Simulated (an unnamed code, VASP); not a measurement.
## Nb in VASP and in the unnamed code

```
Nb
1.0
     0.00000    2.07912    2.07912
     2.07912    0.00000    2.07912
     2.07912    2.07912    0.00000
Nb
1
Direct
  0.00000 0.00000 0.00000
```

The cell was built by a generator and needn't be a form met in nature.

Alike in both runs: task relaxation of cell and atoms; functional PBE; k mesh 13 × 13 × 13; occupations fermi-dirac, width 0.1 eV; no spin polarisation.

```csv
,VASP,unnamed code
version,VASP 6.6.1,unnamed code
potentials or method,"VASP PAW PBE potentials, release 64 (Nb_sv)","plane waves (420 eV) with PAW, scalar-relativistic"
plane-wave cutoff (eV),600,420
valence electrons in the cell,13,13
```

|  | VASP | unnamed code | unnamed code less VASP |
| --- | --- | --- | --- |
| relaxed volume (Å³/atom) | 18.76 | 18.80 | +0.033 |
| relaxed cell length with the largest relative difference (Å) | 2.983 | 2.984 | +0.0017 |
| energy change over the relaxation (meV/atom) | -18 | -20 | -1.6 |

Run times:

- unnamed code: 8.4 s of wall time on 1 thread of an Intel Xeon Platinum 8259CL (Skylake/Cascade Lake), started by `dft run input.yaml --threads 1 --pin off --max-ram 3584MiB --backend cpu --events-out ev --progress --plain --runs-dir out`.

Each time is that of a single run on a host shared with other jobs, which can slow it. The unnamed code's time covers its whole relaxation, of 6 steps. The unnamed code was a development build. These times show the scale of the cost.
